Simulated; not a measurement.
**GdSi2Au2: Au vacancy**

All numbers are calculated (PBEsol, collinear spin, no spin-orbit coupling; PAW set soft_2, 420 eV, k-mesh 4×4×2 shifted by half a step), not measured.

The relaxed host crystal (no gap at this level of theory):

```yaml
crystal:
  lattice:
    - [-2.11441, 2.11441, 5.07762]
    - [2.11441, -2.11441, 5.07762]
    - [2.11441, 2.11441, -5.07762]
  atoms:
    - { symbol: Gd, position: [0.00000, 0.00000, 0.00000] }
    - { symbol: Au, position: [0.75000, 0.25000, 0.50000] }
    - { symbol: Au, position: [0.25000, 0.75000, 0.50000] }
    - { symbol: Si, position: [0.38700, 0.38700, 0.00000] }
    - { symbol: Si, position: [0.61300, 0.61300, 0.00000] }
```

Supercell of 20 atoms, rows of the matrix [[-1,1,0],[-1,-1,-2],[-1,-1,0]] times the cell vectors; Au vacancy at (0.750, 0.250, 0.500) in fractions of the cell above. Atoms are relaxed at the host's cell, from a start shaken by 0.03 Å near the defect. The cell loses 1 of its 8 Au, so this is a heavily defective crystal.

How does the lattice relax around the defect?

Distances from the empty Au site (Å), by shell of the perfect crystal:

```
shell  perfect crystal  relaxed, charge 0
 4 Si             2.53               2.39
```

| charge | moment of the cell (μB) | gap of the cell on the mesh (eV) |
| --- | --- | --- |
| 0 | 27.50 | 0.00 |

At charge 0 the unpaired electrons sit on atoms with moments (μB): 4 Gd of 6.91.

Formation energy of the neutral defect: 0.94 eV, taking atoms from and to the elements' standard states (no corrections for gases), so it belongs to those chemical potentials alone.

Relaxed cell at charge 0:

```
GdSi2Au2 V_Au charge 0
1.0
     4.2288   -4.2288    0.0000
    -4.2288   -4.2288    0.0000
     0.0000    0.0000  -10.1552
Gd Au Si
4 7 8
Direct
  0.0011 0.9995 0.0043
  0.4992 0.9995 0.4950
  0.4992 0.5013 0.0043
  0.0010 0.5012 0.4950
  0.2501 0.2503 0.7497
  0.2502 0.7504 0.2497
  0.7501 0.7503 0.7497
  0.2500 0.2503 0.2497
  0.7501 0.2502 0.7497
  0.7500 0.7503 0.2496
  0.2502 0.7503 0.7497
  0.9860 0.4863 0.1196
  0.4985 0.5019 0.6090
  0.5146 0.0148 0.1197
  0.0018 0.9986 0.6090
  0.0018 0.5020 0.8904
  0.5144 0.4860 0.3797
  0.4984 0.9987 0.8904
  0.9857 0.0146 0.3797
```

Caveats: Gd without a U keeps its half-filled shell, but its 4f levels lie too near the Fermi level; open f or d shells may hold a state above the lowest; small supercell, so energies and levels can be off by tenths of an eV; one random start near the defect, so other minima are possible.

Wall time of the runs, where recorded: PBEsol single point (20 atoms), 6 s; PBEsol cell relaxation (2 runs, 5 atoms), 8.4 to 23 s each; PBEsol relaxation (19 atoms), 2.3 min. They ran on 8 threads of Intel Xeon Platinum 8488C (Sapphire Rapids). Launch command: `dft run input.yaml --threads 8 --pin off --max-ram 14336MiB --backend cpu --events-out ev --progress --plain --runs-dir out`. The times give a sense of scale, and aren't a controlled comparison. The machines were shared with other jobs. The program was a development build.
